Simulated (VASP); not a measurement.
# HgS (P-6m2) in VASP: notebook, part 2 of 2

VASP 6.6.1.

### Step 4. Electric field gradients, PBE

File INCAR:

```
  PREC = Accurate
  ENCUT = 520
  EDIFF = 1E-8
  ISMEAR = 0
  SIGMA = 0.02
  LREAL = False
  LASPH = True
  NELM = 100
  ALGO = Normal
  ISIF = 2
  LWAVE = False
  LCHARG = False
  GGA = PE
  LEFG = True
```

File KPOINTS:

```
Automatic mesh
0
Gamma
  8 8 8
```

File POSCAR:

```
HgS
1.0
    3.8423700000      0.0000000000      0.0000000000
   -1.9211800000      3.3275900000      0.0000000000
    0.0000000000      0.0000000000      3.4917800000
Hg S
1 1
Direct
    0.0000000000      0.0000000000      0.0000000000
    0.3333300000      0.6666700000      0.5000000000
```

Potentials or basis: VASP PAW PBE potentials, release 64 (Hg, S).

Launch:

```sh
cat potpaw_PBE.64/Hg/POTCAR potpaw_PBE.64/S/POTCAR > POTCAR
mpirun -np 1 vasp_std > vasp.out
```

OUTCAR:

```text
PREC = Accurate
   ENCUT = 520
   EDIFF = 1E-8
   ISMEAR = 0
   LREAL = False
   LASPH = True
   NELM = 100
   ISIF = 2
   GGA = PE

 ion  position               nearest neighbor table
   1  0.000  0.000  0.000-   2 2.82   2 2.82   2 2.82   2 2.82   2 2.82   2 2.82
   2  0.333  0.667  0.500-   1 2.82   1 2.82   1 2.82   1 2.82   1 2.82   1 2.82

  LATTYP: Found a hexagonal cell.
 ALAT       =     3.8423700000
 C/A-ratio  =     0.9087568350

  Lattice vectors:

[... 598 lines left out ...]

  FREE ENERGIE OF THE ION-ELECTRON SYSTEM (eV)
  ---------------------------------------------------
  free  energy   TOTEN  =        -3.8214036921 eV

  energy  without entropy=       -3.8209833411  energy(sigma->0) =       -3.82119352

 Electric field gradients (V/A^2)
---------------------------------------------------------------------
 ion       V_xx      V_yy      V_zz      V_xy      V_xz      V_yz
---------------------------------------------------------------------
   1      17.636    17.659   -35.295     0.010    -0.000    -0.000
   2     -30.207   -30.210    60.417    -0.003    -0.000     0.000
---------------------------------------------------------------------

 Electric field gradients after diagonalization (V/A^2)
 (convention: |V_zz| > |V_xx| > |V_yy|)
----------------------------------------------------------------------
 ion       V_xx      V_yy      V_zz     asymmetry (V_yy - V_xx)/ V_zz
----------------------------------------------------------------------
   1      17.663    17.632   -35.295       0.001
   2     -30.212   -30.205    60.417       0.000
----------------------------------------------------------------------

           NMR quadrupolar parameters

 Cq : quadrupolar parameter    Cq=e*Q*V_zz/h
 eta: asymmetry parameters     (V_yy - V_xx)/ V_zz
 Q  : nuclear electric quadrupole moment in mb (millibarn)
----------------------------------------------------------------------
 ion       Cq(MHz)       eta       Q (mb)
----------------------------------------------------------------------
   1      -0.085       0.001       1.000
   2       0.146       0.000       1.000
----------------------------------------------------------------------
```

OSZICAR:

```text
N       E                     dE             d eps       ncg     rms          rms(c)
DAV:   1     0.112948201799E+03    0.11295E+03   -0.90910E+03  2786   0.128E+03
DAV:   2     0.380125917773E+00   -0.11257E+03   -0.10560E+03  3035   0.286E+02
DAV:   3    -0.433200810575E+01   -0.47121E+01   -0.46393E+01  3305   0.598E+01
DAV:   4    -0.436424088542E+01   -0.32233E-01   -0.32215E-01  3060   0.514E+00
DAV:   5    -0.436463270733E+01   -0.39182E-03   -0.39181E-03  3455   0.578E-01    0.816E+00
DAV:   6    -0.382802426382E+01    0.53661E+00   -0.13682E+00  3944   0.161E+01    0.675E+00
DAV:   7    -0.382541858052E+01    0.26057E-02   -0.14888E-01  3105   0.339E+00    0.345E+00
DAV:   8    -0.382236633945E+01    0.30522E-02   -0.17006E-02  3083   0.171E+00    0.286E-01
DAV:   9    -0.382137721492E+01    0.98912E-03   -0.40089E-03  3545   0.856E-01    0.842E-02
DAV:  10    -0.382138682709E+01   -0.96122E-05   -0.32681E-04  3050   0.181E-01    0.654E-02
DAV:  11    -0.382143026350E+01   -0.43436E-04   -0.18147E-04  3078   0.124E-01    0.433E-02
DAV:  12    -0.382140439440E+01    0.25869E-04   -0.44902E-05  3108   0.723E-02    0.128E-02
DAV:  13    -0.382140388328E+01    0.51112E-06   -0.76080E-06  2995   0.200E-02    0.433E-03
DAV:  14    -0.382140375570E+01    0.12757E-06   -0.56082E-07  3616   0.807E-03    0.290E-03
DAV:  15    -0.382140376152E+01   -0.58185E-08   -0.10823E-07  2955   0.328E-03    0.136E-03
DAV:  16    -0.382140371796E+01    0.43568E-07   -0.78449E-09  1775   0.685E-04    0.700E-04
DAV:  17    -0.382140369160E+01    0.26356E-07   -0.52924E-09  1930   0.625E-04    0.938E-05
DAV:  18    -0.382140369206E+01   -0.46180E-09   -0.58923E-10  1430   0.223E-04
   1 F= -.38214037E+01 E0= -.38211935E+01  d E =-.420351E-03
```

stdout:

```text
POSCAR found type information on POSCAR HgS
 POSCAR found :  2 types and       2 ions
 scaLAPACK will be used
 LDA part: xc-table for (Slater+PW92), standard interpolation
 POSCAR, INCAR and KPOINTS ok, starting setup
 FFT: planning ... GRIDC
 FFT: planning ... GRID_SOFT
 FFT: planning ... GRID
 WAVECAR not read
 entering main loop
ion   1

ion   2
```

Wall time 32 s (1 thread of Intel Xeon 6975P-C (Granite Rapids), shared host); peak memory 0.21 GiB.

What came out:

| Property | Result |
| --- | --- |
| Free energy | -3.8214 eV |
| Pressure | 0.3 GPa |
| Band gap on the k mesh | none (metal or under the smearing width) |

Electric field gradients, principal values (V/Å²):
```csv
atom,Vxx,Vyy,Vzz
1 Hg,17.632,17.663,-35.295
2 S,-30.205,-30.212,60.417
```

Spin-orbit coupling is left out, which matters for the levels of Hg.

### Step 5. Overview

| task | k mesh for the DOS | occupations for the DOS | gap on the mesh (eV) | pressure (GPa) |
| --- | --- | --- | --- | --- |
| optical spectrum | - | - | none | 0.3 |
| density of states | 12 × 12 × 12 | tetrahedron | - | - |
| electric field gradients | - | - | none | 0.3 |

Alike in all rows: level PBE; potentials or basis VASP PAW PBE potentials, release 64 (Hg, S); no spin polarisation; cell as given; k mesh 8 × 8 × 8; cutoff (eV) 520; smearing gaussian 0.02 eV.

Caveats: spectra need much finer meshes, so this one isn't converged (some runs); independent-particle spectra lack excitons (some runs); the intraband (Drude) part of a metal's response may be missing (some runs); tetrahedron occupations give inexact forces and stress in metals (some runs).

Total energies depend on the potentials used, so only differences within one code and one set of settings carry meaning.
